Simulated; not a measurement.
An input:

```yaml
crystal:
  lattice:
    - [3.701148534, 0.0, 0.0]
    - [-1.850574267, 3.2052886537, 0.0]
    - [0.0, 0.0, 5.7473058629]
  atoms:
    - { symbol: "Y", position: [0.3333333333, 0.6666666667, 0.25], spin: 1.0, spin_axis: [0, 0, 1] }
    - { symbol: "Y", position: [0.6666666667, 0.3333333333, 0.75], spin: 1.0, spin_axis: [0, 0, 1] }
hamiltonian:
  xc: rpbe
  pseudopotentials:
    kind: paw_fr
    paw:
      "Y": "pseudopotentials/Y.paw"
basis:
  ecutwfc: 420
  fft_grid_basis: typed
kpoints:
  mp_grid: { grid: [10, 10, 6], shift: [0, 0, 0] }
magnetization:
  noncollinear: true
  spin_orbit: true
scf:
  occupations: { method: fermi_dirac, width: 0.05 }
```

Output

```
Engine: dft, x86_64-unknown-linux-gnu
Pseudopotentials: kind: paw_fr
Pseudopotential: Y, paw_fr, valence charge 11, recommended cutoff 420 eV (normal) 
Functional definition: RPBE
  parameter kappa = 0.804
  parameter beta = 0.06672455060314922
  exchange = rpbe_x(kappa = kappa, mu = beta*pi^2/3)
  correlation = pbe_c(beta = beta)
Crystal: 2 atoms, lattice volume = 68.182 Å³
Basis set: ecut = 420 eV, 1339 PW (Γ)
Bands: 30, of which v1, the nominal top of the filled ones, is band 22 counted from 1 (21 counted from 0)
Symmetry: 12 space group operations + 12 with time reversal
Magnetic group: BNS 194.270 (UNI 1500), of the structure as read, at distance tolerance 4.1e-5 Å
k-points: 56 of 600 (time reversal used)
Projection manifold: j_resolved (fully-relativistic pseudo-atomic orbitals)
Non-local potential: Y, projectors of the file, l = 0: 3, l = 1: 4, l = 2: 4, l = 3: 2
PAW form: soft (Blöchl's): semilocal exchange-correlation on the pseudo side does not see the compensation charge
PAW frozen core: Y, regenerated for the run's functional, and the local potential with it (the file was generated under x = pbe(κ = 0.804, μ = 0.2195149727645171), c = pbe(β = 0.06672455060314922))
PAW one-centre angular grid: Y, 590 points (default); XC on its mesh's 2731 points in the sphere
Initial density: superposition of atomic densities (chi_scale 0.1, normalization cell)
Starting moments: Σ|m| = 2 μB on 2 of 2 sites
Initial wavefunctions: pseudopotential atomic-orbital guess
Functional: x = rpbe, c = pbe(β = 0.06672455060314922)
iter 1 solved again at ethr=8.76e-4 eV; its pass at ethr=3.10e-3 eV (dr2=1.93e-1 eV) is discarded
SCF iter   1: F=—  HF=-7712.178026 eV  |F-HF|=—  |Δ(HF+E_count)|=         —  Δρ=5.52e-2  dr2=2.00e-1  dr2_m=4.76e-1  ethr=8.76e-4  |M|=8.35e-1 ∫|m|=8.35e-1 μB  |m|>n=0.0e0 m-floor=0.0e0 τ_xc=3.9e-35  β_m=0.30  ⟨swp⟩=1.0  Hψ=10498  notcnv=0
spin=Noncollinear: Kerker preconditioning applied to the charge; magnetization (m_x, m_y, m_z) channels mix plain (no charge-response kernel on spin).
SCF iter   2: F=—  HF=-7712.279150 eV  |F-HF|=—  |Δ(HF+E_count)|=   1.01e-1  Δρ=3.97e-2  dr2=1.28e-1  dr2_m=2.46e-1  ethr=8.76e-4  |M|=7.97e-1 ∫|m|=7.97e-1 μB  |m|>n=0.0e0 m-floor=0.0e0 τ_xc=9.8e-21  β_m=0.30  ⟨swp⟩=2.2  Hψ=2059  notcnv=0  defer=2
SCF iter   3: F=—  HF=-7712.317756 eV  |F-HF|=—  |Δ(HF+E_count)|=   3.86e-2  Δρ=2.84e-2  dr2=4.71e-3  dr2_m=1.26e-1  ethr=5.84e-4  |M|=7.45e-1 ∫|m|=7.45e-1 μB  |m|>n=0.0e0 m-floor=0.0e0 τ_xc=1.4e-20  β_m=0.30  ⟨swp⟩=2.7  Hψ=3251  notcnv=0  defer=3
SCF iter   4: F=—  HF=-7712.349051 eV  |F-HF|=—  |Δ(HF+E_count)|=   3.13e-2  Δρ=2.06e-2  dr2=2.22e-3  dr2_m=6.60e-2  ethr=2.14e-5  |M|=7.12e-1 ∫|m|=7.12e-1 μB  |m|>n=0.0e0 m-floor=0.0e0 τ_xc=1.6e-20  β_m=0.30  ⟨swp⟩=2.4  Hψ=2464  notcnv=0  defer=6
...
SCF 1 converged in 45 iterations: F = -7712.390894 eV  dr2 = 1.36e-11
SCF converged after 45 iterations
Stability not checked: this state was not tested for a lower state beside it, because this non-collinear magnet's GGA is evaluated by the locally collinear projection, under which the energy is not smooth in the magnetisation (locally_collinear_gga; see scf.lower_state_search)
Magnetization: |M| = 0.0000 μB,  M = (-0.0000, -0.0000, +0.0000) μB
Absolute magnetization: 0.0000 μB (∫|m|, with the PAW one-centre terms)
  site 0: m = (+0.0000, +0.0000, +0.0000) μB, |m| = 0.0000 μB  (R = 1.48 Å)
  site 1: m = (-0.0000, -0.0000, +0.0000) μB, |m| = 0.0000 μB  (R = 1.48 Å)
Free energy (F): -7712.390894 eV
Harris-Foulkes:  -7712.390894 eV  (|F-HF|=6.37e-12)
Internal energy: -7712.360438 eV  (E = F + TS)
E sigma→0 (E₀):  -7712.375666 eV
Entropy (-TS):   -0.030456 eV (-15.228 meV/atom)
Fermi energy:    9.009181 eV
--- Per-component energies (eV) ---
  E_band       = -253.005763
  E_kinetic    = 607.667827
  E_local      = -1254.080715  (includes V_loc(G=0)·N_el)
  E_nonlocal   = 97.924016
  E_hartree    = 398.254612
  E_xc         = -346.180312
  E_vxc        = -396.323388  (∫ρ·V_xc dr)
  E_paw        = -5664.397385  (= ΣΔE_a)
  E_vpaw       = -104.702618  (= ΣTr[D̂ρ^β])
  E_aug_tail   = 0.000007  (compensation charges beyond the density's cutoff)
  E_ewald      = -1551.404692
  E_core_change = -0.143796  (= ΣΔE_core)
  E_smearing   = -0.030456  (= −TS)
  E_closure    = 0.000000  (closes the sum)
  Σ components = -7712.390894   (vs F -7712.390894, Δ=0.00e0)
--- Band table (eV; the first three rows and the last of 56) ---
  k-point 0: bands = ["-33.7676", "-33.7676", "-33.7028", "-33.7028", "-14.7459", "-14.7459", "-14.5123", "-14.5122", "-13.4091", "-13.4091", "-13.1422", "-13.1422", "-13.0548", "-13.0548", "-13.0301", "-13.0301", "4.4381", "4.4381", "7.2593", "7.2593", "9.8257", "9.8257", "10.7084", "10.7084", "10.7761", "10.7761", "11.1063", "11.1063", "11.2983", "11.2983"]
  k-point 1: bands = ["-33.7633", "-33.7633", "-33.7072", "-33.7072", "-14.7287", "-14.7287", "-14.5264", "-14.5264", "-13.3870", "-13.3870", "-13.1364", "-13.1364", "-13.0607", "-13.0607", "-13.0589", "-13.0589", "4.6136", "4.6137", "7.1095", "7.1095", "9.7066", "9.7066", "10.6169", "10.6169", "10.6717", "10.6717", "10.9355", "10.9355", "11.1525", "11.1525"]
  k-point 2: bands = ["-33.7515", "-33.7515", "-33.7191", "-33.7191", "-14.6830", "-14.6830", "-14.5662", "-14.5662", "-13.3243", "-13.3243", "-13.1350", "-13.1350", "-13.1205", "-13.1205", "-13.0768", "-13.0768", "5.1112", "5.1112", "6.5969", "6.5969", "9.6823", "9.6823", "10.4922", "10.4922", "10.5433", "10.5433", "10.5949", "10.5949", "10.8613", "10.8613"]
  k-point 55: bands = ["-33.7040", "-33.7040", "-33.7040", "-33.7040", "-14.7445", "-14.7445", "-14.7328", "-14.7328", "-13.4396", "-13.4396", "-13.3298", "-13.3298", "-13.2519", "-13.2519", "-13.1537", "-13.1537", "8.3131", "8.3131", "8.3427", "8.3427", "8.9642", "8.9642", "8.9891", "8.9891", "9.3616", "9.3616", "9.4083", "9.4083", "11.6545", "11.6545"]
```

The run behind this (2 atoms in its input) took 70 s (wall time) on 4 threads (processor not recorded). The program was a development build.
